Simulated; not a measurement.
AlP (wurtzite), relaxed with r2SCAN. It is hexagonal, P6_3mc (No. 186); a = 3.867 Å, c = 6.352 Å in the conventional setting, 20.56 Å³ an atom. Al is surrounded by 4 P at 2.37–2.38 Å; P is surrounded by 4 Al at 2.37–2.38 Å.

The axes x, y and z are those of this cell:
```xyz
4
Lattice="3.8666 0.0000 0.0000 -1.9333 3.3485 0.0000 0.0000 0.0000 6.3521" Properties=species:S:1:pos:R:3 pbc="T T T"
Al    0.0000    2.2324    0.0010
Al    1.9333    1.1162    3.1771
P     0.0000    2.2324    2.3810
P     1.9333    1.1162    5.5571
```

Unstrained: With PBE the valence top lies at Γ and the conduction bottom at M, 1.951 eV higher; the smallest vertical gap, at Γ, is 2.409 eV. With r2SCAN the valence top lies at Γ and the conduction bottom at M, 2.300 eV higher; the smallest vertical gap, at Γ, is 2.912 eV. HSE06 gives an indirect gap of 2.668 eV, from Γ to M; the least direct gap is 3.226 eV at Γ. Meshes: PBE 12×12×4, r2SCAN 12×12×4, HSE06 6×6×4. Strains are changes of length per length. After each strain the atoms were relaxed again with r2SCAN within the symmetry that the strain leaves, so tilts or polar shifts that break it weren't tested; points keep the names that they have in the unstrained zone. The cell comes from a prototype generator: it can be a known phase or a hypothetical one. Spin polarisation is off.

Question: Estimate what uniaxial +4.12 % along z, other directions held does to the gap.

Answer: PBE: the gap goes from 1.951 to 2.050 eV (+0.099 eV); the edges go from Γ → M to Γ → (0, 0.417, 1/4). r2SCAN: the gap goes from 2.300 to 2.413 eV (+0.113 eV); the edges go from Γ → M to Γ → (0, 0.417, 1/4). HSE06: the gap goes from 2.668 to 2.794 eV (+0.126 eV). The r2SCAN energy rises by 19.2 meV an atom.

Question: Estimate what uniaxial -0.32 % along x, other directions held does to the gap.

Answer: PBE: the gap goes from 1.951 to 1.930 eV (-0.021 eV); with r2SCAN the top three valence levels at Γ, grouped 2+1 from the top over 126 meV, become 1+1+1 over 151 meV. r2SCAN: the gap goes from 2.300 to 2.279 eV (-0.021 eV). HSE06: the gap goes from 2.668 to 2.647 eV (-0.021 eV). The r2SCAN energy rises by 0.1 meV an atom.

The meshes of the hybrids are coarse, so their gaps aren't converged to the digits shown.

The splittings at Γ are without spin-orbit coupling, which regroups them where it is of like size or larger.

Wall time of the runs with 4 atoms in the input: PBE single point (3 runs), 2.6 to 22 s each; r2SCAN single point (3 runs), 5.7 to 40 s each; HSE06 single point (3 runs), 42 s to 8.5 min each. They ran on 2 to 4 threads (processor not recorded). Each time covers all that its run computed. The program was a development build.
